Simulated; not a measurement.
SnGe: the effect of exact exchange

The system is SnGe.

```
Sn Ge
1.0
     0.00000    2.90110    2.90110
     2.90110    0.00000    2.90110
     2.90110    2.90110    0.00000
Sn Ge
1 1
Direct
  0.50000 0.50000 0.50000
  0.00000 0.00000 0.00000
```

The cell was built by a generator and needn't be a form met in nature.

Alike in all runs:

| Item | Value |
| --- | --- |
| Program | unnamed code |
| Task | single point |
| Functional | HSE06 form with a typed share of exact exchange |
| Potentials or basis | built-in PAW |
| Cutoff | 420 eV (not typed: the program's choice for these potentials) |
| k mesh | 4 × 4 × 4 |
| Occupations | fermi-dirac, width 0.05 eV |
| Spin | no spin polarisation |

```tsv
exact exchange	pressure (GPa)
0.05	1.4
0.1	1.0
0.15	0.6
0.2	0.3
0.25	-0.1
0.3	-0.5
0.4	-1.1
0.5	?
```

What does the run with exact exchange 0.5 give?

Pressure -1.8 GPa.

Worked out: A straight line through the other rows of the pressure, of slope -7.19 GPa per unit of exact exchange, extrapolates to -1.9 GPa, against the run's -1.8.

Caveats: all runs use coarse meshes; the PAW data sets come from PBE, with cores solved anew for the run's functional, which leaves a small shift of forces and pressure; the thresholds are loose for stress.

Run times: 8 timed runs behind this (inputs of 2 atoms) needed 7.8 to 13 s of wall time each (median 8.5 s), on one NVIDIA H100 GPU, with 2 threads of AMD EPYC 7R13 (Zen 3). The hosts were shared with other jobs. The program was a development build.
